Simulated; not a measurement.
**Gd2SO2 (Ce2O2S type): exact exchange against the cheap answer**

The task here is to estimate one member of a computed series from the others.

Program: an electronic-structure code. Level of theory: DFT at several levels, plane waves, PAW. These are calculated values, not measurements.

2 further runs of the same task are left out: 2 set aside as unsound or not needed.

## The starting structure

The structure is trigonal, space group P-3m1 (No. 164). Conventional cell: a = 3.856 Å, b = 3.856 Å, c = 6.658 Å, α = 90.00°, β = 90.00°, γ = 120.00°. Around Gd (site symmetry 3m) lie 4 O at 2.31 to 2.33 Å and 3 S at 2.90 Å. Around O (site symmetry 3m) lie 4 Gd at 2.31 to 2.33 Å. S (site symmetry -3m) is surrounded by 6 Gd at 2.90 Å.

Structure file:

```cif
data_structure
_symmetry_space_group_name_H-M 'P-3m1'
_symmetry_Int_Tables_number 164
_cell_length_a 3.8559
_cell_length_b 3.8559
_cell_length_c 6.6579
_cell_angle_alpha 90.000
_cell_angle_beta 90.000
_cell_angle_gamma 120.000
_cell_volume 85.73
loop_
_atom_site_label
_atom_site_type_symbol
_atom_site_symmetry_multiplicity
_atom_site_Wyckoff_symbol
_atom_site_fract_x
_atom_site_fract_y
_atom_site_fract_z
_atom_site_occupancy
Gd1 Gd 2 d 0.33333 0.66667 0.28031 1
O1 O 2 d 0.33333 0.66667 0.62994 1
S1 S 1 a 0.00000 0.00000 0.00000 1
```

At PBE+U (U_eff = 6 eV on Gd 4f), an earlier run found 2.22 GPa for this cell of 17.146 Å³/atom (8×8×4 mesh), gap on the mesh 3.12 eV, moments in the atoms' spheres Gd 6.86, -6.86 μB. The large moments point both ways and cancel.

All runs below keep this geometry.

Levels to run, all on a 4×4×2 mesh: PBE with U = 6 eV on Gd 4f; PBE; HSE06 form (fraction 0.5); revPBE0; ωPBEh. Hardware: 8 threads of Arm Neoverse V2, shared host.

Set-up of the first run:

The input, input.yaml:

```yaml
crystal:
  lattice:
    - [3.8559386937, 0.0, 0.0]
    - [-1.9279693468, 3.3393408642, 0.0]
    - [0.0, 0.0, 6.6578553062]
  atoms:
    - { symbol: Gd, position: [0.3333333333, 0.6666666667, 0.2803056646], spin: 7.55 }
    - { symbol: Gd, position: [0.6666666667, 0.3333333333, 0.719694336], spin: -7.55 }
    - { symbol: O, position: [0.3333333333, 0.6666666667, 0.6299421349] }
    - { symbol: O, position: [0.6666666667, 0.3333333333, 0.370057865] }
    - { symbol: S, position: [0.0, 0.0, -5.0e-10] }
basis:
  ecutwfc: 420
  ecutrho_ratio: 4
kpoints:
  mp_grid: { grid: [4, 4, 2] }
hamiltonian:
  xc: pbe
  hubbard: { sites: [{ species: Gd, l: f, u_eff: 6.0 }] }
scf:
  occupations: { method: gaussian, width: 0.05 }
  lower_state_search: "off"
output:
  forces: true
  stress: true
  eigenvalues: true
  populations: true
  hubbard: { sites: [{ species: Gd, l: f }] }
  write_density: true
  write_potential: true
  elf: true
  volumetric_format: npy
magnetization:
  spin_polarized: true
checkpoint:
  read: start.run
  write: ck
  compress: false
  write_wavefunctions: false
  write_every: 100000
```

It reads its starting density from start.run, saved by an earlier run on this cell.

Launch:

```sh
> dft run input.yaml --threads 8 --pin off --max-ram 12288MiB --backend cpu --events-out ev --progress --plain --runs-dir out
```

Among the steps run: PBE with U = 6 eV on Gd 4f; PBE; HSE06 form (fraction 0.5); revPBE0; ωPBEh.

One table of the session follows, with a row left open; its other results are not shown here.

```
                     level  gap on the mesh (eV)  largest spin moment (μB)
PBE with U = 6 eV on Gd 4f                  3.27                      6.86
                       PBE                     ?                         ?
 HSE06 form (fraction 0.5)                  5.48                      6.91
                   revPBE0                  5.12                      6.88
                     ωPBEh                  4.25                      6.88
```

Estimate the missing values for PBE.

The run gave: gap on the mesh (eV): 2.50; largest spin moment (μB): 6.79. In the column «gap on the mesh (eV)» it is the lowest.

To keep in mind: Gaps are over this coarse mesh alone, and total energies of different levels can't be compared. The program warned that the SCF threshold is loose for the stress of this hybrid run. Warnings in the runs' records: stability check not made, stress scf threshold loose, stress exchange threshold loose.

Time and hardware: 6 timed runs behind this (inputs of 5 atoms) took 1.7 to 21 s of wall time each (median 18 s), on 8 threads of Arm Neoverse V2. Among them: PBE single point, 1.7 s; PBE+U single point, 1.7 s; wPBEh single point, 18 s; revPBE0 single point, 19 s; PBE+U fixed-volume relaxation, 21 s. This isn't a like-for-like benchmark. The machines were shared, so the times are rough. The program was a development build.
